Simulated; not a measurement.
# CuO (P6_3mc): settings compared

Aim: see how the results for CuO move with the level of theory and the settings. Levels: LDA, BLYP, PBE. Tasks: relaxation of cell and atoms, single point.

Program: an electronic-structure code. These are calculated values, not measurements. Logs are shortened: lines on timing, memory, paths and dates and some standing lists are left out, and cuts for length are marked.

## (1) Starting point

It takes space group P6_3mc (No. 186, hexagonal). Conventional cell: a = 3.288 Å, b = 3.288 Å, c = 5.385 Å, α = 90.00°, β = 90.00°, γ = 120.00°. Around Cu (site symmetry 3m) lie 4 O at 2.01 to 2.02 Å. O (site symmetry 3m) is surrounded by 4 Cu at 2.01 to 2.02 Å.

Measurements of this composition are mostly on another form, of space group No. 15.

## (2) Relaxation of cell and atoms, LDA

input.yaml

```yaml
crystal:
  lattice:
    - [3.28802443, 0.0, 0.0]
    - [-1.64401221, 2.84751268, 0.0]
    - [0.0, 0.0, 5.38502486]
  atoms:
    - { symbol: Cu, position: [0.6666666667, 0.3333333333, 0.0] }
    - { symbol: Cu, position: [0.3333333333, 0.6666666667, 0.5] }
    - { symbol: O, position: [0.6666666667, 0.3333333333, 0.6252] }
    - { symbol: O, position: [0.3333333333, 0.6666666667, 0.1252] }
hamiltonian:
  xc: lda
  pseudopotentials: { kind: paw }
kpoints:
  mp_grid: { grid: [9, 9, 5] }
scf:
  occupations: { method: fermi_dirac, width: 0.05 }
output:
  forces: true
  stress: true
  eigenvalues: true
relax:
  f_tol: 0.01
  max_steps: 40
  cell: { stress_tol: 0.05 }
```

Potentials or basis: built-in PAW.

Launch:

```console
> dft run input.yaml --threads 2 --pin off --max-ram 5632MiB --backend cpu --events-out ev --progress --plain --runs-dir out
```

Log:

```text
Warning: RAYON_NUM_THREADS=2 ignored (pool sized by the plan → 2); use --threads N
Engine: dft, aarch64-unknown-linux-gnu
Pseudopotentials: kind: paw
Pseudopotential: Cu, paw, valence charge 19, recommended cutoff 420 eV (normal), Cu.paw
Pseudopotential: O, paw, valence charge 6, recommended cutoff 420 eV (normal), O.paw
Functional definition: SPW92
  exchange = slater_x
  correlation = pw_c
Crystal: 4 atoms, lattice volume = 50.418 Å³
Basis set: ecut = 420 eV, 989 PW (Γ)
Bands: 30, of which v1, the nominal top of the filled ones, is band 25 counted from 1 (24 counted from 0)
Symmetry: 12 space group operations
Space group: P63mc (ITA 186), of the structure as read, at distance tolerance 3.7e-5 Å
k-points: 36 of 405 (time reversal used)
Non-local potential: Cu, projectors of the file, l = 0: 3, l = 1: 2, l = 2: 3, l = 3: 1
Non-local potential: O, projectors of the file, l = 0: 2, l = 1: 2, l = 2: 1
PAW form: soft (Blöchl's): semilocal exchange-correlation on the pseudo side does not see the compensation charge
PAW frozen core: Cu, regenerated for the run's functional, and the local potential with it (the file was generated under x = pbe(κ = 0.804, μ = 0.2195149727645171), c = pbe(β = 0.06672455060314922))
PAW frozen core: O, regenerated for the run's functional, and the local potential with it (the file was generated under x = pbe(κ = 0.804, μ = 0.2195149727645171), c = pbe(β = 0.06672455060314922))
PAW one-centre angular grid: Cu, 590 points (default); XC on 64 Gauss nodes
PAW one-centre angular grid: O, 110 points (default); XC on 64 Gauss nodes
Initial density: superposition of atomic densities (neutral atoms: chi_scale 0, normalization atom), corrected by the library's trained network
Initial wavefunctions: pseudopotential atomic-orbital guess
Functional: x = slater, c = lda
SCF iter   1: F=—  HF=-14218.105906 eV  |F-HF|=—  |Δ(HF+E_count)|=         —  Δρ=2.28e-2  dr2=1.50e-1  ethr=1.77e-3  ⟨swp⟩=5.7  Hψ=4017  notcnv=0
preconditioner: auto → LDOS  [metal: Δε(μ)=0.014 eV  Ē_g=10.084 eV  σ=0.050 eV  W_gap=0.07  n_scr=22 (ndim 8)  ℏωp=30.5 eV  f_vac=0.110  D(μ)=6.29/eV (n_scr^D=98)  β→1.0]
SCF iter   2: F=—  HF=-14218.116479 eV  |F-HF|=—  |Δ(HF+E_count)|=   1.06e-2  Δρ=2.35e-2  dr2=1.31e-1  ethr=3.00e-4  ⟨swp⟩=2.2  Hψ=2462  notcnv=0
SCF iter   3: F=—  HF=-14218.061284 eV  |F-HF|=—  |Δ(HF+E_count)|=   5.52e-2  Δρ=1.74e-3  dr2=8.80e-4  ethr=2.62e-4  ⟨swp⟩=2.7  Hψ=2025  notcnv=0
SCF iter   4: F=—  HF=-14218.061561 eV  |F-HF|=—  |Δ(HF+E_count)|=   2.77e-4  Δρ=2.17e-3  dr2=1.66e-3  ethr=1.76e-6  ⟨swp⟩=2.0  Hψ=2101  notcnv=0
SCF iter   5: F=—  HF=-14218.061349 eV  |F-HF|=—  |Δ(HF+E_count)|=   2.12e-4  Δρ=1.20e-3  dr2=5.45e-4  ethr=1.76e-6  ⟨swp⟩=2.4  Hψ=1394  notcnv=0
SCF iter   6: F=—  HF=-14218.061269 eV  |F-HF|=—  |Δ(HF+E_count)|=   8.00e-5  Δρ=5.60e-4  dr2=1.12e-4  ethr=1.09e-6  ⟨swp⟩=1.0  Hψ=1080  notcnv=0
SCF iter   7: F=—  HF=-14218.061257 eV  |F-HF|=—  |Δ(HF+E_count)|=   1.17e-5  Δρ=7.78e-5  dr2=1.37e-6  ethr=2.23e-7  ⟨swp⟩=1.9  Hψ=1510  notcnv=0
SCF iter   8: F=—  HF=-14218.061264 eV  |F-HF|=—  |Δ(HF+E_count)|=   7.19e-6  Δρ=1.16e-5  dr2=3.92e-8  ethr=2.00e-10  ⟨swp⟩=3.0  Hψ=4301  notcnv=0
SCF iter   9: F=-14218.061264 eV  HF=-14218.061264 eV  |F-HF|=1.09e-10  |Δ(HF+E_count)|=  3.64e-11  Δρ=1.18e-6  dr2=2.83e-10  ethr=7.84e-11  ⟨swp⟩=2.6  Hψ=3356  notcnv=0
[... 125 lines left out ...]
SCF converged after 6 iterations
Free energy (F): -14218.688046 eV
Harris-Foulkes:  -14218.688046 eV  (|F-HF|=2.91e-11)
Internal energy: -14218.655386 eV  (E = F + TS)
E sigma→0 (E₀):  -14218.671716 eV
Entropy (-TS):   -0.032660 eV (-8.165 meV/atom)
Fermi energy:    10.956245 eV
--- Per-component energies (eV) ---
  E_band       = -901.325950
  E_kinetic    = 941.497612
  E_local      = -9994.085650  (includes V_loc(G=0)·N_el)
  E_nonlocal   = 889.277800
  E_hartree    = 4321.129349
  E_xc         = -320.539993
  E_vxc        = -414.101351  (∫ρ·V_xc dr)
  E_paw        = -3475.033506  (= ΣΔE_a)
  E_vpaw       = -966.178746  (= ΣTr[D̂ρ^β])
  E_aug_tail   = 0.005109  (compensation charges beyond the density's cutoff)
  E_ewald      = -6581.999271
  E_core_change = 1.093163  (= ΣΔE_core)
  E_smearing   = -0.032660  (= −TS)
  E_closure    = -0.000000  (closes the sum)
  Σ components = -14218.688046   (vs F -14218.688046, Δ=0.00e0)
--- Forces (eV/Å), atoms counted from 1 ---
  atom   1  Cu    -0.00000000     0.00000000     0.00030778
  atom   2  Cu     0.00000000     0.00000000     0.00030778
  atom   3  O     -0.00000000     0.00000000    -0.00031954
  atom   4  O      0.00000000    -0.00000000    -0.00031954
  max |Σ_I F_I| component: 2.35e-5 eV/Å
--- Stress (GPa, compression-positive) ---
       -0.044989       0.000000      -0.000000
        0.000000      -0.044989      -0.000000
       -0.000000      -0.000000      -0.006930
  P = ⅓ Tr σ = -0.0323 GPa (-0.323 kbar)
--- Band table (eV; the first three rows and the last of 36) ---
  k-point 0: bands = ["-100.5802", "-100.5796", "-58.4338", "-58.4245", "-58.3851", "-58.3851", "-58.3838", "-58.3838", "-8.4145", "-7.6353", "3.9022", "5.1099", "5.6564", "5.6564", "6.0447", "6.0447", "8.4842", "8.4842", "8.7489", "8.7944", "8.7944", "10.7403", "10.7403", "11.5645", "11.7994", "11.7994", "12.2548", "17.4214", "18.7453", "24.7375"]
  k-point 1: bands = ["-100.5800", "-100.5796", "-58.4329", "-58.4253", "-58.3849", "-58.3849", "-58.3839", "-58.3839", "-8.3448", "-7.7150", "3.9802", "4.9507", "5.6855", "5.6855", "5.9971", "5.9971", "8.5211", "8.5211", "8.7760", "8.7760", "8.9966", "10.8389", "10.8389", "11.1089", "11.6981", "11.6981", "12.8753", "16.5788", "19.5407", "23.8102"]
  k-point 2: bands = ["-100.5799", "-100.5798", "-58.4306", "-58.4277", "-58.3846", "-58.3846", "-58.3842", "-58.3842", "-8.1582", "-7.9179", "4.2185", "4.5848", "5.7669", "5.7669", "5.8847", "5.8847", "8.6128", "8.6128", "8.7124", "8.7124", "9.6281", "10.3990", "11.1014", "11.1014", "11.4306", "11.4306", "13.9834", "15.2764", "20.7867", "22.2272"]
  k-point 35: bands = ["-100.5791", "-100.5791", "-58.4279", "-58.4279", "-58.3928", "-58.3928", "-58.3921", "-58.3915", "-7.3265", "-7.3265", "4.7542", "4.7542", "4.9525", "5.0341", "6.1759", "6.1759", "8.3275", "8.4073", "8.8413", "8.8413", "9.2739", "9.2739", "9.5099", "9.9415", "10.3726", "10.3726", "18.8011", "19.1413", "19.8392", "19.8392"]
--- Relaxed structure (9 steps of the walk, 9 accepted, 2 SCFs on fresh bases) ---
  F+E_penalty+E_count = -14218.68804613 eV   max|allowed force component| = 3.137e-4 eV/Å   (the final SCF, on the basis selected at the relaxed cell)
  cell:  # Å, volume = 42.1085 Å³
    - [3.0322264366198493, -2.6621709759612364e-9, -2.0218690509217335e-17]
    - [-1.5161132160044166, 2.62598512547064, 1.0933104786264757e-17]
    - [-3.311354688233442e-17, 1.5578387646711606e-18, 5.288293516942243]
  atoms:
    - { symbol: Cu, position: [0.6666666666666666, 0.3333333333333333, -0.010844033223121923] }
    - { symbol: Cu, position: [0.3333333333333333, 0.6666666666666666, 0.489155966776878] }
    - { symbol: O, position: [0.6666666666666666, 0.3333333333333333, 0.6360440332231219] }
    - { symbol: O, position: [0.3333333333333333, 0.6666666666666666, 0.13604403322312197] }
```

It took 23 s on 2 threads of Arm Neoverse V2, shared host; peak memory 0.33 GiB.

Results:

```
Free energy                            : -14218.6880 eV
Relaxed volume                         : 10.53 Å³/atom
Relaxed cell                           : a = 3.032 Å, b = 3.032 Å, c = 5.288 Å, α = 90.00°, β = 90.00°, γ = 120.00°
Space group after relaxing (to 0.05 Å) : P6_3mc (No. 186)
Energy gained by relaxing              : 156.7 meV/atom
Ionic steps                            : 11
Pressure after relaxing                : 0.0 GPa
Band gap on the k mesh                 : none (metal or under the smearing width)
```

The path:
```csv
step,energy change (eV),largest force (eV/Å),volume (Å³)
1,0.0000,0.0663,50.42
2,-0.4555,0.1074,46.21
3,-0.6167,0.2477,41.34
4,-0.6310,0.1736,42.64
5,-0.6449,0.1097,42.21
6,-0.6457,0.0128,42.32
7,-0.6457,0.0016,42.32
8,-0.6261,0.0023,42.32
9,-0.6280,0.0001,42.08
10,-0.6279,0.0001,42.11
11,-0.6268,0.0003,42.11
```

Final structure:
```
Cu O
1.0
     3.03223    0.00000    0.00000
    -1.51611    2.62599    0.00000
     0.00000    0.00000    5.28829
Cu O
2 2
Direct
  0.66667 0.33333 0.98916
  0.33333 0.66667 0.48916
  0.66667 0.33333 0.63604
  0.33333 0.66667 0.13604
```

Caveat: the volume moved by over 15 %; the plane-wave basis is chosen anew once the cell has moved, so the energies of steps on either side of that aren't comparable; the pressure holds a Pulay correction of +0.9 GPa for the finite cutoff; the run has no spin polarisation; semilocal functionals often make such compounds metallic where correlation or magnetic order opens a gap, which also shifts bond lengths; the PAW data sets come from PBE, with cores solved anew for the run's functional, which leaves a small shift of forces and pressure.

## (3) Relaxation of cell and atoms, BLYP

input.yaml: that of step 2 with these lines changed.

```diff
@@ -11,3 +11,3 @@
 hamiltonian:
-  xc: lda
+  xc: blyp
   pseudopotentials: { kind: paw }
```

Potentials or basis: built-in PAW.

Launch:

```console
> dft run input.yaml --threads 2 --pin off --max-ram 5632MiB --backend cpu --events-out ev --progress --plain --runs-dir out
```

Wall time 20 s (2 threads of Arm Neoverse V2, shared host); peak memory 0.33 GiB.

Results (log left out):

```yaml
Free_energy: -14404.3020 eV
Relaxed_volume: 12.03 Å³/atom
Relaxed_cell: a = 3.201 Å, b = 3.201 Å, c = 5.421 Å, α = 90.00°, β = 90.00°, γ = 120.00°
Space_group_after_relaxing_to_0.05_Å: P6_3mc (No. 186)
Energy_gained_by_relaxing: 11.6 meV/atom
Ionic_steps: 9
Pressure_after_relaxing: 0.0 GPa
Band_gap_on_the_k_mesh: none (metal or under the smearing width)
```

Step by step:
| step | energy change (eV) | largest force (eV/Å) | volume (Å³) |
| --- | --- | --- | --- |
| 1 | 0.0000 | 0.0764 | 50.42 |
| 2 | -0.0323 | 0.0853 | 49.41 |
| 3 | -0.0515 | 0.0942 | 48.17 |
| 4 | -0.0535 | 0.0580 | 48.18 |
| 5 | -0.0544 | 0.0205 | 48.20 |
| 6 | -0.0544 | 0.0001 | 48.22 |
| 7 | -0.0464 | 0.0003 | 48.22 |
| 8 | -0.0471 | 0.0005 | 48.10 |
| 9 | -0.0465 | 0.0004 | 48.10 |

Final structure:
```
Cu O
1.0
     3.20087    0.00000    0.00000
    -1.60044    2.77204    0.00000
     0.00000    0.00000    5.42128
Cu O
2 2
Cartesian
  1.6004 0.9240 -0.0379
  0.0000 1.8480 2.6727
  1.6004 0.9240 3.4273
  0.0000 1.8480 0.7167
```

Levels at points of the mesh, in eV from the Fermi level:
```tsv
k point	band 23	band 24	band 25	band 26	band 27	band 28
(0.00, 0.00, 0.00)	-0.11	0.67	0.74	0.74	1.17	6.01
```

Caveat: the plane-wave basis is chosen anew once the cell has moved, so the energies of steps on either side of that aren't comparable; the pressure holds a Pulay correction of +0.8 GPa for the finite cutoff; the run has no spin polarisation; semilocal functionals often make such compounds metallic where correlation or magnetic order opens a gap, which also shifts bond lengths; the PAW data sets come from PBE, with cores solved anew for the run's functional, which leaves a small shift of forces and pressure. With open d or f shells a metallic result of BLYP can be an artefact of self-interaction; +U or a hybrid may open a gap.

## (4) Single point, PBE

input.yaml: that of step 3 with these lines changed.

```diff
@@ -11,6 +11,6 @@
 hamiltonian:
-  xc: blyp
+  xc: pbe
   pseudopotentials: { kind: paw }
 kpoints:
-  mp_grid: { grid: [9, 9, 5] }
+  mp_grid: { grid: [3, 3, 2] }
 scf:
@@ -21,5 +21 @@
   eigenvalues: true
-relax:
-  f_tol: 0.01
-  max_steps: 40
-  cell: { stress_tol: 0.05 }
```

Launch:

```console
> dft run input.yaml --threads 2 --pin off --max-ram 5632MiB --backend cpu --events-out ev --progress --plain --runs-dir out
```

It took 0.53 s on 2 threads of Arm Neoverse V2, shared host; peak memory 0.28 GiB.

It converged, with:

```
Free energy            : -14381.8358 eV
Pressure               : -9.3 GPa
Largest force          : 0.078 eV/Å
Band gap on the k mesh : none (metal or under the smearing width)
```

Forces on the atoms (eV/Å):
```
Cu   0.000  0.000 -0.078
Cu   0.000  0.000 -0.078
O    0.000  0.000  0.078
O    0.000  0.000  0.078
```

Stress tensor (GPa, compression positive):
```
-9.80  0.00  0.00
 0.00 -9.80  0.00
 0.00  0.00 -8.19
```

Levels at points of the mesh, in eV from the Fermi level:
```tsv
k point	band 23	band 24	band 25	band 26	band 27	band 28
(0.00, 0.00, 0.00)	-0.03	0.59	0.68	0.68	0.84	5.54
(0.00, 0.00, -0.50)	0.32	0.32	0.32	0.32	3.26	3.26
```

Caveat: the k mesh is coarse (spacing up to 0.74 Å⁻¹), so the values aren't converged; the pressure holds a Pulay correction of +0.6 GPa for the finite cutoff; the run has no spin polarisation; semilocal functionals often make such compounds metallic where correlation or magnetic order opens a gap, which also shifts bond lengths.

## (5) The runs side by side

```csv
task,level,cell,k mesh,mesh quality,gap on the mesh (eV),pressure (GPa),relaxed volume (Å³/atom)
relaxation of cell and atoms,LDA,relaxed,9 × 9 × 5,not flagged,none,0.0,10.53
relaxation of cell and atoms,BLYP,relaxed,9 × 9 × 5,not flagged,none,0.0,12.03
single point,PBE,as given,3 × 3 × 2,coarse,none,-9.3,-
```

Alike in all rows: potentials or basis built-in PAW; no spin polarisation; cutoff (eV) 420; smearing fermi-dirac 0.05 eV.

Caveats: some runs use coarse meshes; the run has no spin polarisation; semilocal functionals often make such compounds metallic where correlation or magnetic order opens a gap, which also shifts bond lengths; the plane-wave basis is chosen anew once the cell has moved, so the energies of steps on either side of that aren't comparable (some runs); the PAW data sets come from PBE, with cores solved anew for the run's functional, which leaves a small shift of forces and pressure (some runs); the volume moved by over 15 % (some runs).

Total energies depend on the potentials used, so only differences within one code and one set of settings carry meaning.
